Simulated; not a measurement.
This SiGeO4 structure is the end of a relaxation. The cell was found from a structure generator's guess, not taken from experiment.

These are results of DFT PBE, scalar-relativistic, plane waves, PAW, not measurements. Cutoff 420 eV, Γ-centred mesh, Gaussian smearing, no spin polarisation.

```
CELL_PARAMETERS angstrom
0.00000 3.86454 3.86454
3.86454 0.00000 3.86454
3.86454 3.86454 0.00000
ATOMIC_POSITIONS crystal
Si 0.50000 0.50000 0.50000
Ge 0.25000 0.25000 0.25000
O 0.37926 0.37926 0.86221
O 0.37926 0.86221 0.37926
O 0.86221 0.37926 0.37926
O 0.37926 0.37926 0.37926
```

The zero of energy is the elements' standard structures at the same level (O₂ as a molecule); no fitted shifts are applied.

Task: Find its symmetry and describe it.

Result: F-43m (No. 216). Conventional cell: a = 7.729 Å. Si is surrounded by 4 O at 1.62 Å; Ge has 4 O at 1.73 Å; around O lie 1 Si at 1.62 Å and 1 Ge at 1.73 Å.

Task: How far does it lie from the elements in energy?

Result: −2.109 eV/atom.

Task: Is it a metal?

Result: No, the gap on the 6×6×6 mesh is 4.04 eV.

The last run used a 6×6×6 mesh for its 6-atom cell and Gaussian smearing of 0.02 eV. Kohn–Sham gaps at this level usually fall short of measured ones. Symmetry constrained the relaxation, so the result can be a saddle point. Another cell of SiGeO4 relaxed alike, in I-4, lies 67 meV/atom lower, so this cell isn't the stable form at this level.

Wall-clock times with 6 atoms in the input, where recorded: PBE single point, 4.6 s; PBE cell relaxation (3 runs), 32 to 73 s each. They ran on one thread of Intel Xeon at 2.5 GHz (Skylake/Cascade Lake). Launch command: `dft run input.yaml --threads 1 --pin off --max-ram 2560MiB --backend cpu --events-out ev --progress --plain --runs-dir out`. This isn't a like-for-like benchmark. The hosts were shared with other jobs. The program was a development build.
